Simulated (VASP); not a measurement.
Crystal: GaAs.

```
Ga As
1.0
     5.45633    0.00000    0.00000
     0.00000    2.45426    2.07716
     0.00000   -2.45426    2.07716
Ga As
1 1
Direct
  0.00000 0.13801 0.13801
  0.00000 0.69430 0.69430
```

The cell was built by a generator and needn't be a form met in nature.

- Program: VASP 6.6.1
- Task: relaxation of cell and atoms
- Functional: RPBE
- Potentials or basis: VASP PAW PBE potentials, release 64 (Ga_d, As)
- Cutoff: 600 eV
- k mesh: 5 × 8 × 8
- Occupations: gaussian, width 0.05 eV
- Spin: no spin polarisation

At the start: pressure 40.4 GPa; volume 27.82 Å³/atom.

Task: Where does the relaxation end?

Result: Over 41 steps the energy falls by 2073.0 meV/atom and the volume is 42.33 Å³/atom (+52.2 %); space group Amm2 (No. 38, to 0.05 Å).

Step by step:
```csv
step,energy change (eV),largest force (eV/Å),pressure (GPa),volume (Å³)
1,0.0000,12.7441,40.43,55.63
3,-1.2023,7.5598,2.79,117.64
5,3.5638,0.1242,-18.46,152.43
7,-2.1633,0.9669,-4.79,123.02
9,-3.0751,1.7982,-3.09,102.72
11,-2.7640,2.6320,-1.70,95.92
13,-3.6344,2.9542,7.34,72.90
15,-4.1299,0.1466,0.21,79.98
17,-4.1309,0.1467,-0.16,80.55
19,-4.1416,0.2164,-0.01,80.32
21,-4.1438,0.0000,0.14,80.26
23,-4.1440,0.0138,-0.02,80.64
25,-4.1444,0.0012,0.02,81.29
27,-4.1448,0.0520,0.13,81.80
29,-4.1454,0.0220,-0.02,82.84
31,-4.1455,0.0076,-0.08,83.41
33,-4.1457,0.0294,-0.01,83.91
35,-4.1457,0.0367,0.00,84.05
37,-4.1458,0.0065,0.07,84.27
39,-4.1458,0.0008,0.07,84.34
41,-4.1459,0.0100,0.02,84.67
```

Final structure:
```yaml
crystal:
  lattice:
    - [5.76092, 0.00000, 0.00000]
    - [0.00000, 2.09201, 3.51255]
    - [0.00000, -2.09201, 3.51255]
  atoms:
    - { symbol: Ga, position: [0.00000, 0.24783, 0.24783] }
    - { symbol: As, position: [0.00000, 0.58447, 0.58447] }
```

Caveat: the volume moved by over 15 % at a fixed basis, so the end points are rough; the PAW data sets were made with another functional, which shifts forces and pressure a little; this functional lacks dispersion, which binds the layers, so the pressure and a relaxed spacing across them are unreliable, and here the layers came unbound.

Time and hardware: the RPBE cell relaxation behind this (2 atoms in its input) took 15 min (wall time) on one MPI rank of Intel Xeon 6975P-C (Granite Rapids). The command was `mpirun -np 1 vasp_std > vasp.out`. The host was shared, so the time is rough.
